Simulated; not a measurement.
Calculated with an electronic-structure code: Cr3B4, settings compared

The command:

```bash
dft run input.yaml --threads 1 --pin off --max-ram 2560MiB --backend cpu --events-out ev --progress --plain --runs-dir out
```

input.yaml:

```yaml
crystal:
  lattice:
    - [3.843193, -0.979887, -0.452682]
    - [-0.345996, 4.205079, 0.377908]
    - [0.072517, -0.36204, 3.634207]
  atoms:
    - { symbol: Cr, position: [0.570038, 0.915325, 0.992543] }
    - { symbol: Cr, position: [0.419288, 0.360036, 0.289109] }
    - { symbol: B, position: [0.187056, 0.576647, 0.660687] }
    - { symbol: B, position: [0.092462, 0.618019, 0.106201] }
    - { symbol: Cr, position: [0.111452, 0.093123, 0.766769] }
    - { symbol: B, position: [0.867831, 0.704124, 0.443686] }
    - { symbol: B, position: [0.891563, 0.275564, 0.343505] }
kpoints:
  mp_grid: { grid: [5, 5, 5], shift: [0.0, 0.0, 0.0] }
magnetization:
  spin_polarized: true
scf:
  occupations: { method: tetrahedron }
hamiltonian:
  pseudopotentials: { kind: paw }
  xc: pbe
basis:
  ecutwfc: 420
output:
  forces: true
  stress: true
  eigenvalues: true
```

Origin of the cell: a disordered cell, so it need not be a known compound.

Output of this run (shortened):

```
SCF iter   1: F=—  HF=-10761.379684 eV  Δρ=1.37e-1  dr2=5.76e1  dr2_m=0.00e0  M=0.000 μB ∫|m|=0.000 μB  defer=163
SCF iter   2: F=—  HF=-10752.989261 eV  Δρ=4.97e-2  dr2=7.43e0  dr2_m=0.00e0  M=0.000 μB ∫|m|=0.000 μB  defer=264
SCF iter   3: F=—  HF=-10752.503843 eV  Δρ=6.19e-2  dr2=1.22e1  dr2_m=0.00e0  M=0.000 μB ∫|m|=0.000 μB  defer=235
SCF iter   4: F=—  HF=-10746.488701 eV  Δρ=1.52e-1  dr2=1.47e0  dr2_m=9.75e0  M=7.086 μB ∫|m|=7.086 μB  defer=235
SCF iter   5: F=—  HF=-10750.745407 eV  Δρ=6.56e-2  dr2=1.21e0  dr2_m=1.62e0  M=3.524 μB ∫|m|=3.564 μB  defer=201
[… 15 lines left out …]
SCF iter  21: F=—  HF=-10751.651010 eV  Δρ=3.03e-5  dr2=2.32e-6  dr2_m=0.00e0  M=0.000 μB ∫|m|=0.000 μB  defer=210
SCF iter  22: F=—  HF=-10751.651020 eV  Δρ=1.16e-4  dr2=4.08e-5  dr2_m=0.00e0  M=0.000 μB ∫|m|=0.000 μB  defer=248
SCF iter  23: F=—  HF=-10751.651009 eV  Δρ=3.32e-5  dr2=3.45e-6  dr2_m=0.00e0  M=0.000 μB ∫|m|=0.000 μB  defer=248
SCF iter  24: F=—  HF=-10751.651013 eV  Δρ=3.67e-5  dr2=4.06e-6  dr2_m=0.00e0  M=0.000 μB ∫|m|=0.000 μB  defer=248
SCF iter  25: F=-10751.651011 eV  HF=-10751.651011 eV  Δρ=4.05e-6  dr2=5.74e-8  dr2_m=0.00e0  M=0.000 μB ∫|m|=0.000 μB
SCF 1 converged in 25 iterations: F = -10751.651011 eV  dr2 = 5.74e-8
this state was not tested for a lower state beside it, because cold or Methfessel-Paxton smearing, or corrected tetrahedra, fill the levels in a way that the test cannot read (fill_not_monotonic; see scf.lower_state_search)
SCF converged after 25 iterations
Magnetization: 0.0000 μB (27.0000 up, 27.0000 down)
Absolute magnetization: 0.0000 μB (∫|ρ↑−ρ↓|)
Spin contamination: 0.0000 ħ² per cell (⟨S²⟩ above its minimum at these occupations)
Per-site moments (μB) at R_I (Å): [(0.0, 0.816537), (0.0, 0.799392), (0.0, 0.698919), (0.0, 0.692417), (0.0, 0.802590), (0.0, 0.692417), (0.0, 0.696429)]
Free energy (F): -10751.651011 eV
Harris-Foulkes:  -10751.651011 eV  (|F-HF|=1.60e-8)
Internal energy: -10751.650665 eV  (E = F + TS)
E sigma→0 (E₀):  -10751.651011 eV
Entropy (-TS):   -0.000347 eV (-0.050 meV/atom)
Fermi energy:    16.674962 eV
--- Per-component energies (eV) ---
  E_band       = -433.542359
  E_kinetic    = 1254.287450
  E_local      = -4667.268217  (includes V_loc(G=0)·N_el)
  E_nonlocal   = 294.386556
  E_hartree    = 2063.505073
  E_xc         = -555.739253
  E_vxc        = -698.147620  (∫ρ·V_xc dr)
  E_paw        = -3908.271797  (= ΣΔE_a)
  E_vpaw       = -743.815664  (= ΣTr[D̂ρ^β])
  E_aug_tail   = 0.001107  (compensation charges beyond the density's cutoff)
  E_ewald      = -5232.551584
  E_smearing   = -0.000347  (= −TS)
[… 4 lines left out …]
  atom   3  B     -0.301024     1.923368    -0.286658
  atom   4  B     -0.871343     0.390092    -0.985652
  atom   5  Cr    -0.431592    -2.248947     2.032514
  atom   6  B     -1.970713     0.481332    -0.660711
  atom   7  B     -0.531239     1.110009     0.637954
  max |Σ_I F_I| component: 4.80e-5 eV/Å
--- Stress (GPa, compression-positive) ---
       60.832834       9.071097       4.641877
        9.071095      25.565214       0.633949
        4.641880       0.633948      35.021528
  P = ⅓ Tr σ = 40.4732 GPa (404.732 kbar)
```

The same input was run again with these changes:

1. `scf.mixing.preconditioner` default → kerker
2. `kpoints.mp_grid.grid` [5, 5, 5] → [2, 2, 2]
3. `scf.algorithm` default → direct_min; `scf.mixing.algorithm` default → broyden; `scf.mixing.beta` default → 0.3; `scf.mixing.ndim` default → 2
4. `hamiltonian.hubbard` default → { sites: [{ species: Cr, l: d, u_eff: -5.0 }] }; `scf.max_iter` default → 60

```csv
run,end,SCF iterations,P (GPa),max force component (eV/Å),moment (μB),ΔE(σ→0) (meV/atom)
base,converged,25,40.47,2.834,0.00,0
1,converged,25,40.47,2.834,0.00,0.00
2,converged,39,42.60,3.292,0.02,39.71
3,input refused,0,–,–,–,–
4,converged,22,40.82,3.053,0.00,–
```

Energies are compared only where functional, datasets, charge and starting cell are the same.

Not properties of the system: run 2 (too coarse or loose: `kpoints.mp_grid.grid` = [2, 2, 2]), run 4 (a negative U).

Caveats of the base run: forces and stress under tetrahedra may miss the slope of the energy; no moments, though an odd count or open d shells may carry them; spin is on but no moment was typed; the given cell is far from equilibrium, with atoms too close or a volume far off; the k mesh is coarse if the cell is a metal.

Run 2: one start, so the magnetic state may not be the lowest.

The base run ran for 76 s on 1 thread of AMD EPYC 7R43 64-Core Processor (Zen 3) (shared host), peak memory 0.52 GiB, from the program's own first density.
